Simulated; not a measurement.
# armchair graphene nanoribbon (N = 8, H edges): bands by functional and under strain, part 2 of 4

Wanted: the relaxed geometry and the bands of the armchair graphene nanoribbon (N = 8, H edges).

DFT PBE, plane waves, PAW; relaxation of a wire's period (the session's first sound run).

So far. Step 2 (The relaxed wire): The cell's length comes to 4.296 Å with spin left out.

### 3. Bands of the perfect wire

This step: DFT PBE, plane waves, PAW; channels and complex bands of a perfect wire.

At the relaxed period the Bloch states of the perfect wire are found at each energy: those that move forward count the open channels, and those that decay describe how a disturbance dies away inside the wire itself. An energy step of 0.035 eV is under the 0.039 eV that the program asks for its thermal average at 300 K.

input.yaml reads:

```yaml
crystal:
  lattice:
    - [17.462, 0.0, 0.0]
    - [0.0, 7.0, 0.0]
    - [0.0, 0.0, 4.2959853705]
  atoms:
    - { symbol: C, position: [0.254433472, 0.5, 0.007218394] }
    - { symbol: C, position: [0.393956977, 0.5, 0.999879905] }
    - { symbol: C, position: [0.535233136, 0.5, 0.00061523] }
    - { symbol: C, position: [0.676546805, 0.5, 0.99938172] }
    - { symbol: C, position: [0.254433472, 0.5, 0.326114939] }
    - { symbol: C, position: [0.393956977, 0.5, 0.333453428] }
    - { symbol: C, position: [0.535233136, 0.5, 0.332718104] }
    - { symbol: C, position: [0.676546805, 0.5, 0.333951613] }
    - { symbol: H, position: [0.800420734, 0.5, 0.387504246] }
    - { symbol: H, position: [0.199555608, 0.5, 0.445829088] }
    - { symbol: C, position: [0.323429536, 0.5, 0.49938172] }
    - { symbol: C, position: [0.464743206, 0.5, 0.50061523] }
    - { symbol: C, position: [0.606019365, 0.5, 0.499879905] }
    - { symbol: C, position: [0.74554287, 0.5, 0.507218394] }
    - { symbol: C, position: [0.323429536, 0.5, 0.833951613] }
    - { symbol: C, position: [0.464743206, 0.5, 0.832718104] }
    - { symbol: C, position: [0.606019365, 0.5, 0.833453428] }
    - { symbol: C, position: [0.74554287, 0.5, 0.826114939] }
    - { symbol: H, position: [0.199555608, 0.5, 0.887504246] }
    - { symbol: H, position: [0.800420734, 0.5, 0.945829088] }
kpoints:
  mp_grid: { grid: [1, 1, 19] }
  band_path: { path: ["Γ", Z], npoints: 50 }
scf:
  occupations: { method: fermi_dirac, width: 0.05 }
hamiltonian:
  xc: pbe
output:
  transmission:
    e_range: [-2, 2]
    de: 0.035
    kmesh: [1, 1]
    reduced_basis: true
    leads: [[0, 0]]
  dos: { e_range: [-5, 4] }
  write_potential: true
  write_density: true
  volumetric_format: npy
  elf: true
```

Launch:

```
> dft run input.yaml --threads 8 --pin off --max-ram 16384MiB --backend cpu --events-out ev --progress --plain --runs-dir out
```

Numbers of over 12 decimals in the logs are rounded to 6 here.

Output:

```text
[...]
Crystal: 20 atoms, lattice volume = 525.115 Å³
Basis set: ecut = 420 eV, 10295 PW (Γ)
Bands: 54, of which v1, the nominal top of the filled ones, is band 34 counted from 1 (33 counted from 0)
Symmetry: 8 space group operations
[...]
k-points: 10 of 19
[...]
SCF iter   1: F=—  HF=-4078.275530 eV  |F-HF|=—  |Δ(HF+E_count)|=         —  Δρ=2.46e-3  dr2=1.17e-1  ethr=1.77e-3  ⟨swp⟩=10.1  Hψ=3245  notcnv=0  defer=84
[...]
SCF iter   8: F=-4078.251598 eV  HF=-4078.251598 eV  |F-HF|=1.19e-8  |Δ(HF+E_count)|=   1.15e-7  Δρ=2.34e-6  dr2=2.82e-8  ethr=1.47e-10  ⟨swp⟩=23.9  Hψ=3602  notcnv=0
SCF 1 converged in 8 iterations: F = -4078.251598 eV  dr2 = 2.82e-8
[...]
NSCF: frozen V_eff on 51 k-points
transmission: 6 of 36 steps passed
transmission: 12 of 36 steps passed
[...]
transmission: 36 of 36 steps passed
WARN: The output density's exchange-correlation potential varies sharply where the density is thin. Do not read a vacuum level from v_tot or v_xc, or from such a field of the output density. On a cell that repeats whose density bears no net charge and no dipole along the vacuum's axis use v_es (v_loc + v_h of the components); under efield.dipole_correction with no amplitude use v_es + v_field, which holds any externa [...]
Second SCF, for the conductance: iteration 1, dr2 4.088e-7 eV
Second SCF, for the conductance: iteration 2, dr2 6.053e-8 eV
Second SCF, for the conductance: iteration 3, dr2 1.578e-8 eV
transmission: 6 of 36 steps passed
transmission: 12 of 36 steps passed
[...]
transmission: 36 of 36 steps passed
SCF converged after 8 iterations
Free energy (F): -4078.251598 eV
[...]
Internal energy: -4078.248839 eV  (E = F + TS)
E sigma→0 (E₀):  -4078.250218 eV
Entropy (-TS):   -0.002759 eV (-0.138 meV/atom)
Fermi energy:    -0.805472 eV
[...]
--- Band table (eV; the first three rows and the last of 10) ---
  k-point 0: bands = [... 30 lower, -2.8645, -2.6767, -2.0432, -0.9333, -0.6776, 0.3064, 0.7949, 1.1544, ... 16 higher]
  k-point 1: bands = [... 30 lower, -2.9718, -2.6821, -2.1740, -1.2423, -0.3760, 0.4480, 0.9241, 1.1370, ... 16 higher]
  k-point 2: bands = [... 30 lower, -3.2553, -2.7047, -2.4922, -1.6547, 0.0149, 0.8023, 1.0903, 1.2723, ... 16 higher]
  k-point 9: bands = [... 30 lower, -4.6939, -4.3944, -3.5068, -3.3438, 1.2022, 1.3898, 2.6657, 3.0454, ... 16 higher]
--- Transmission ---
  basis      : 1077 plane waves across, 6 finite elements along
  points     : 1, standing for a mesh of 1 x 1
  filling    : by a second SCF (3 iterations) under fermi_dirac of width 0.025852 eV on a mesh of 1 x 1 x 74, whose Fermi level is -0.805431 eV
  energies   : 115 from -2.000000 to 1.990000 eV about the Fermi level, 0.035000 eV apart; the leads are filled to 0.000000 eV, and channels, transmission and decay are at -0.005000 eV
  crystal 0  : C16H4, at the sites [0, 0], period 4.2960 Å: whole cells are its period
    offset         : up to 0.0000 Å between an atom of the period and one for which it stands
    filled         : 0.8 meV over the level at which it is neutral
    channels       : 0.000000e0 a spin
    conductance    : 8.9859e11 S/m² at 300 K; may be off by some 0.4 % by where its bands' edges are placed, 0.0 % from the distance to neutral
    slowest decay  : 0.0237 /Å at (0.0000, 0.0000)
```

Elapsed: 5.9 min, on 8 threads of Arm Neoverse V2, shared host; peak memory 2.5 GiB; 30 min of CPU time.

Numbers from this step:

| Quantity | Value |
| --- | --- |
| channels at the energy nearest the Fermi level, one spin | 0 |
| conductance of the lead as this run defines it | 0.01418 G₀ |
| slowest decay in the lead at the energy nearest the Fermi level | 0.0237 Å⁻¹ |
| band gap | 0.2557 eV |

The open channels of the lead, one spin by energy, zero at the Fermi level:

```csv
energy (eV),"open channels of the lead, one spin"
-2.00,3
-1.90,3
-1.79,2
-1.69,2
-1.58,2
-1.48,2
-1.37,2
-1.23,1
-1.12,1
-1.02,1
-0.92,1
-0.81,1
-0.70,1
-0.60,1
-0.49,1
-0.39,1
-0.28,1
-0.18,1
-0.07,0
-0.01,0
0.07,0
0.17,1
0.28,1
0.38,1
0.48,1
0.59,1
0.69,1
0.80,1
0.91,1
1.01,1
1.11,2
1.22,2
1.36,2
1.47,2
1.57,2
1.68,3
1.78,5
1.89,5
1.99,4
```

The slowest values at each energy, most degenerate partners merged, listed up to 1.5 1/Å. Im kz of the slowest decaying states against energy, zero at the Fermi level:

```csv
energy (eV),decay 1 (Å⁻¹),decay 2 (Å⁻¹),decay 3 (Å⁻¹),decay 4 (Å⁻¹)
-2.000,0.0559,0.397,0.401,0.468
-1.790,0.114,0.360,0.417,0.420
-1.615,0.142,0.429,0.430,0.437
-1.405,0.166,0.443,0.454,0.469
-1.195,0.0426,0.182,0.455,0.469
-0.985,0.0974,0.194,0.465,0.482
-0.810,0.121,0.201,0.473,0.491
-0.600,0.138,0.207,0.481,0.501
-0.390,0.149,0.209,0.489,0.503
-0.215,0.153,0.209,0.494,0.497
-0.005,0.0237,0.154,0.206,0.485
0.205,0.150,0.201,0.470,0.504
0.415,0.140,0.193,0.450,0.508
0.590,0.127,0.184,0.430,0.510
0.800,0.104,0.169,0.402,0.512
1.010,0.0619,0.150,0.366,0.513
1.185,0.129,0.328,0.514,0.532
1.395,0.0930,0.268,0.513,0.529
1.605,0.169,0.514,0.525,0.531
1.815,0.502,0.516,0.517,0.529
```

The electronic bands at the labelled points (eV, zero at the Fermi level):

```csv
point,band 31,band 32,band 33,band 34,band 35,band 36,band 37,band 38
Γ,-2.06,-1.87,-1.24,-0.13,0.13,1.11,1.60,1.96
halfway,-3.37,-2.91,-2.00,-1.99,1.74,1.87,2.98,3.16
Z,-3.74,-3.74,-2.62,-2.62,2.10,2.10,3.66,3.66
```

ELF in the ca plane at fractional y = 0.500, with atoms of C and H within 0.2 Å of it. It is the smooth field of the valence electrons, not physical close to the nuclei.

Ten even steps from '0' (0.00 × 1e-1) to '9' (9.96 × 1e-1), each cell a mean:
```
00000000000000
00000000000000
10000220000012
73016985100489
96049998413799
73026874576468
64335774576468
25872365211464
64445886555578
52114642587236
45764676323576
45764576322576
52114652587236
64445886555578
25872365201464
63335775566468
63225763586357
25862476312575
65656898503898
83027999604999
30002675101477
00000000000000
00000000000000
00000000000000
```
Columns run along c (4.3 Å), rows up along a (17.5 Å). Atoms in or near the plane, at fractional coordinates: C at (0.01, 0.25), C at (0.00, 0.39), C at (0.00, 0.54), C at (0.00, 0.68), C at (0.33, 0.25), C at (0.33, 0.39), C at (0.33, 0.54), C at (0.33, 0.68), H at (0.39, 0.80), H at (0.45, 0.20), C at (0.50, 0.32), C at (0.50, 0.46), C at (0.50, 0.61), C at (0.51, 0.75) and more.

Electrostatic potential energy in the ca plane at fractional y = 0.500, with atoms of C and H within 0.2 Å of it. With pseudopotentials it is smooth inside the atoms' cores, unlike the true potential.

Ten even steps from '0' (-70 eV) to '9' (3 eV), each cell a mean:
```
99999999999999
99999999999999
99999999999999
99999999999999
79998469999974
89999632475225
78987642475335
02640048999851
57876555787555
89998510364004
24763357898863
24752257899863
89998610364004
67886555687555
02640048999851
78987643576335
78998621475225
02641158999862
46875458999864
99999867999867
99999999999999
99999999999999
99999999999999
99999999999999
```
Columns run along c (4.3 Å; values clipped at the 3rd and 97th percentile), rows up along a (17.5 Å). Atoms in or near the plane, at fractional coordinates: C at (0.01, 0.25), C at (0.00, 0.39), C at (0.00, 0.54), C at (0.00, 0.68), C at (0.33, 0.25), C at (0.33, 0.39), C at (0.33, 0.54), C at (0.33, 0.68), H at (0.39, 0.80), H at (0.45, 0.20), C at (0.50, 0.32), C at (0.50, 0.46), C at (0.50, 0.61), C at (0.51, 0.75) and more.

Valence density in the ca plane at fractional y = 0.500, with atoms of C and H within 0.2 Å of it. It is the smooth field of the valence electrons, not physical close to the nuclei.

Values in e/Å³, 24 rows by 14 columns, each cell a mean:
```
0.0 0.0 0.0 0.0 0.0 0.0 0.0 0.0 0.0 0.0 0.0 0.0 0.0 0.0
0.0 0.0 0.0 0.0 0.0 0.0 0.0 0.0 0.0 0.0 0.0 0.0 0.0 0.0
0.0 0.0 0.0 0.0 0.0 0.0 0.0 0.0 0.0 0.0 0.0 0.0 0.0 0.0
0.1 0.0 0.0 0.0 0.1 0.1 0.1 0.1 0.0 0.0 0.0 0.0 0.1 0.1
0.7 0.2 0.1 0.2 0.5 1.2 1.1 0.6 0.3 0.2 0.2 0.5 0.9 1.3
0.7 0.3 0.1 0.2 0.5 1.3 1.8 1.7 1.5 1.4 1.5 1.6 1.8 1.5
1.0 0.6 0.4 0.5 0.8 1.5 1.9 1.6 1.4 1.3 1.4 1.6 1.9 1.7
1.8 1.7 1.6 1.7 1.8 1.9 1.6 0.8 0.4 0.2 0.3 0.6 1.4 1.9
1.3 0.9 0.7 0.8 1.1 1.7 1.9 1.3 0.9 0.7 0.9 1.2 1.8 1.9
0.8 0.4 0.2 0.3 0.6 1.3 1.9 1.8 1.7 1.6 1.7 1.8 1.9 1.6
1.6 1.4 1.2 1.3 1.5 1.9 1.7 1.0 0.6 0.4 0.5 0.8 1.5 1.9
1.7 1.4 1.3 1.4 1.6 1.9 1.7 0.9 0.5 0.3 0.4 0.8 1.5 1.9
0.8 0.4 0.2 0.3 0.6 1.3 1.9 1.8 1.7 1.6 1.7 1.8 1.9 1.6
1.2 0.8 0.6 0.7 1.1 1.7 1.9 1.4 1.0 0.8 0.9 1.2 1.7 1.8
1.8 1.8 1.7 1.7 1.8 1.9 1.6 0.8 0.4 0.2 0.3 0.6 1.3 1.9
1.1 0.6 0.4 0.5 0.9 1.6 1.9 1.6 1.3 1.1 1.2 1.5 1.8 1.7
0.9 0.5 0.4 0.4 0.8 1.5 1.9 1.7 1.5 1.4 1.5 1.6 1.9 1.7
1.8 1.8 1.7 1.8 1.8 1.9 1.6 0.8 0.4 0.2 0.3 0.6 1.3 1.9
1.4 1.1 0.9 1.0 1.3 1.7 1.6 0.7 0.3 0.1 0.2 0.6 1.4 1.8
0.3 0.2 0.1 0.1 0.3 0.6 0.9 0.5 0.2 0.1 0.1 0.3 0.8 0.7
0.0 0.0 0.0 0.0 0.0 0.0 0.0 0.0 0.0 0.0 0.0 0.0 0.0 0.0
0.0 0.0 0.0 0.0 0.0 0.0 0.0 0.0 0.0 0.0 0.0 0.0 0.0 0.0
0.0 0.0 0.0 0.0 0.0 0.0 0.0 0.0 0.0 0.0 0.0 0.0 0.0 0.0
0.0 0.0 0.0 0.0 0.0 0.0 0.0 0.0 0.0 0.0 0.0 0.0 0.0 0.0
```
Columns run along c (4.3 Å), rows up along a (17.5 Å). Atoms in or near the plane, at fractional coordinates: C at (0.01, 0.25), C at (0.00, 0.39), C at (0.00, 0.54), C at (0.00, 0.68), C at (0.33, 0.25), C at (0.33, 0.39), C at (0.33, 0.54), C at (0.33, 0.68), H at (0.39, 0.80), H at (0.45, 0.20), C at (0.50, 0.32), C at (0.50, 0.46), C at (0.50, 0.61), C at (0.51, 0.75) and more.

By hand: the program gives 8.9859 × 10^11 S/m² over the cell's cross-section of 122.23 Å² = 1.222 × 10^-18 m², so one cell conducts 1.098 × 10^-6 S. Divided by G0 = 2e²/h = 7.748 × 10^-5 S this is 0.0142 G0, a resistance of 910 kΩ.

At the computed energy nearest the Fermi level there are 0 channels a spin, and the thermal average gives 0.0142 G₀; the gap is 0.26 eV.

### 4. Levels at the same atoms, level LDA, cutoff 420 eV

This step: DFT LDA, plane waves, PAW; bands of a perfect wire at the PBE geometry.

The atoms stay at the PBE geometry and the functional changes. At fixed atoms LDA and the gradient-corrected functionals usually give like bands; this run checks that. Against the first PBE run of this kind, the mesh along the wire has 14 points against 19.

input.yaml: that of step 3 with these lines changed.

```diff
@@ -27,3 +27,3 @@
 kpoints:
-  mp_grid: { grid: [1, 1, 19] }
+  mp_grid: { grid: [1, 1, 14] }
   band_path: { path: ["Γ", Z], npoints: 50 }
@@ -32,14 +32,2 @@
 hamiltonian:
-  xc: pbe
-output:
-  transmission:
-    e_range: [-2, 2]
-    de: 0.035
-    kmesh: [1, 1]
-    reduced_basis: true
-    leads: [[0, 0]]
-  dos: { e_range: [-5, 4] }
-  write_potential: true
-  write_density: true
-  volumetric_format: npy
-  elf: true
+  xc: lda
```

Output:

```text
[...]
Crystal: 20 atoms, lattice volume = 525.115 Å³
Basis set: ecut = 420 eV, 10295 PW (Γ)
Bands: 54, of which v1, the nominal top of the filled ones, is band 34 counted from 1 (33 counted from 0)
Symmetry: 8 space group operations
[...]
k-points: 8 of 14
[...]
SCF iter   1: F=—  HF=-3948.828020 eV  |F-HF|=—  |Δ(HF+E_count)|=         —  Δρ=4.50e-3  dr2=1.59e-1  ethr=1.77e-3  ⟨swp⟩=9.1  Hψ=2453  notcnv=0  defer=71
[...]
SCF iter   8: F=-3948.798207 eV  HF=-3948.798207 eV  |F-HF|=4.00e-8  |Δ(HF+E_count)|=   1.49e-7  Δρ=2.32e-6  dr2=2.88e-8  ethr=1.47e-10  ⟨swp⟩=26.4  Hψ=3120  notcnv=0
SCF 1 converged in 8 iterations: F = -3948.798207 eV  dr2 = 2.88e-8
[...]
SCF converged after 8 iterations
Free energy (F): -3948.798207 eV
[...]
Internal energy: -3948.794535 eV  (E = F + TS)
E sigma→0 (E₀):  -3948.796371 eV
Entropy (-TS):   -0.003672 eV (-0.184 meV/atom)
Fermi energy:    -1.057787 eV
[...]
--- Band table (eV; the first three rows and the last of 8) ---
  k-point 0: bands = [... 30 lower, -3.1093, -2.9304, -2.2892, -1.1862, -0.9294, 0.0403, 0.5060, 0.8939, ... 16 higher]
  k-point 1: bands = [... 30 lower, -3.3041, -2.9400, -2.5216, -1.6381, -0.4926, 0.2916, 0.7406, 0.8599, ... 16 higher]
  k-point 2: bands = [... 30 lower, -3.7770, -3.0755, -2.9348, -2.2036, 0.0312, 0.7718, 0.8664, 1.3314, ... 16 higher]
  k-point 7: bands = [... 30 lower, -4.8039, -4.8039, -3.6723, -3.6723, 0.9911, 0.9911, 2.5659, 2.5659, ... 16 higher]
```

Elapsed: 8.6 s, on 8 threads; peak memory 1.7 GiB; 65 s of CPU time.

Numbers from this step:

| Quantity | Value |
| --- | --- |
| energy at zero smearing | -3948.7964 eV |
| band gap | 0.2568 eV |

The electronic bands at the labelled points (eV, zero at the Fermi level):

```csv
point,band 31,band 32,band 33,band 34,band 35,band 36,band 37,band 38
Γ,-2.05,-1.87,-1.23,-0.13,0.13,1.10,1.56,1.95
halfway,-3.37,-2.91,-2.00,-1.99,1.70,1.85,2.97,3.27
Z,-3.75,-3.75,-2.61,-2.61,2.05,2.05,3.62,3.62
```

The gap is 0.257 eV, against 0.256 eV under PBE at the relaxed period.

### 5. Another level of theory, level PBEsol, cutoff 420 eV

This step: DFT PBEsol, plane waves, PAW; bands of a perfect wire at the PBE geometry.

The atoms stay at the PBE geometry and the functional changes. At fixed atoms LDA and the gradient-corrected functionals usually give like bands; this run checks that. Against the first PBE run of this kind, the mesh along the wire has 14 points against 19.

input.yaml: that of step 4 with these lines changed.

```diff
@@ -32,2 +32,2 @@
 hamiltonian:
-  xc: lda
+  xc: pbesol
```

Output:

```text
[...]
Crystal: 20 atoms, lattice volume = 525.115 Å³
Basis set: ecut = 420 eV, 10295 PW (Γ)
Bands: 54, of which v1, the nominal top of the filled ones, is band 34 counted from 1 (33 counted from 0)
Symmetry: 8 space group operations
[...]
k-points: 8 of 14
[...]
--- Band table (eV; the first three rows and the last of 8) ---
  k-point 0: bands = [... 30 lower, -2.9144, -2.7295, -2.0920, -0.9812, -0.7258, 0.2530, 0.7283, 1.1079, ... 16 higher]
  k-point 1: bands = [... 30 lower, -3.1087, -2.7397, -2.3241, -1.4368, -0.2847, 0.5049, 0.9629, 1.0752, ... 16 higher]
  k-point 2: bands = [... 30 lower, -3.5810, -2.8784, -2.7355, -2.0046, 0.2440, 0.9900, 1.0824, 1.5550, ... 16 higher]
  k-point 7: bands = [... 30 lower, -4.6088, -4.6088, -3.4776, -3.4776, 1.2258, 1.2258, 2.8045, 2.8045, ... 16 higher]
[key lines of the parts left out:]
SCF converged after 8 iterations
Free energy (F): -4009.006404 eV
Fermi energy:    -0.853537 eV
```

Wall time 8.9 s (8 threads); peak memory 1.7 GiB; 66 s of CPU time.

The gap is 0.255 eV, against 0.256 eV under PBE at the relaxed period.

### 6. Levels at the same atoms, level r2SCAN, cutoff 500 eV

This step: DFT r2SCAN, plane waves, PAW; bands of a perfect wire at the PBE geometry.

The atoms stay at the PBE geometry and the functional changes. r2SCAN also reads the kinetic-energy density; it often gives larger moments and wider gaps than PBE, at a higher cost. Against the first PBE run of this kind, the cutoff is 500 eV against 420 and the mesh along the wire has 14 points against 19.

input.yaml: that of step 5 with these lines changed.

```diff
@@ -32,2 +32,2 @@
 hamiltonian:
-  xc: pbesol
+  xc: r2scan
```

Output:

```text
[...]
Crystal: 20 atoms, lattice volume = 525.115 Å³
Basis set: ecut = 500 eV, 13309 PW (Γ), exchange–correlation on 512×216×128 points (64 copies of the dense FFT grid, shifted against one another)
Bands: 54, of which v1, the nominal top of the filled ones, is band 34 counted from 1 (33 counted from 0)
Symmetry: 8 space group operations
[...]
k-points: 8 of 14
[...]
--- Band table (eV; the first three rows and the last of 8) ---
  k-point 0: bands = [... 30 lower, -3.0138, -2.8141, -2.1403, -0.9553, -0.6847, 0.3712, 0.8932, 1.2711, ... 16 higher]
  k-point 1: bands = [... 30 lower, -3.2166, -2.8259, -2.3839, -1.4418, -0.2116, 0.6378, 1.1403, 1.2388, ... 16 higher]
  k-point 2: bands = [... 30 lower, -3.7113, -2.9703, -2.8214, -2.0454, 0.3561, 1.1540, 1.2522, 1.7664, ... 16 higher]
  k-point 7: bands = [... 30 lower, -4.7984, -4.7984, -3.6137, -3.6137, 1.4292, 1.4292, 3.1047, 3.1047, ... 16 higher]
[key lines of the parts left out:]
SCF converged after 8 iterations
Free energy (F): -4089.749572 eV
Fermi energy:    -0.819984 eV
```

Elapsed: 16 s, on 8 threads; peak memory 2.7 GiB; 2 min of CPU time.

Electronic bands along the path, in eV, zero at the Fermi level:

```
  point  band 31  band 32  band 33  band 34  band 35  band 36  band 37  band 38
      Γ    -2.19    -1.99    -1.32    -0.14     0.14     1.19     1.71     2.09
halfway    -3.59    -3.09    -2.14    -2.12     1.86     2.00     3.19     3.53
      Z    -3.98    -3.98    -2.79    -2.79     2.25     2.25     3.92     3.92
```

The gap is 0.271 eV, against 0.256 eV under PBE at the relaxed period.

### 7. Side by side

Times are for 8 threads of Arm Neoverse V2, shared host. The runs compared:

```
no.   level  band gap (eV)   time  memory (GiB)
  1     LDA         0.2568  8.6 s           1.7
  2  PBEsol         0.2554  8.9 s           1.7
  3  r2SCAN         0.2706   16 s           2.7
```

(Continued in part 3 of 4.)

[Logs are printed without paths, hosts, clocks, repeated set-up lines and the standing remarks that a program may print on its own settings, such as how far it seeks lower states.]

[Hosts, paths, dates, database ids (printed as entryN), source tags and the programs' standing remarks are cut or masked in the printed files.]
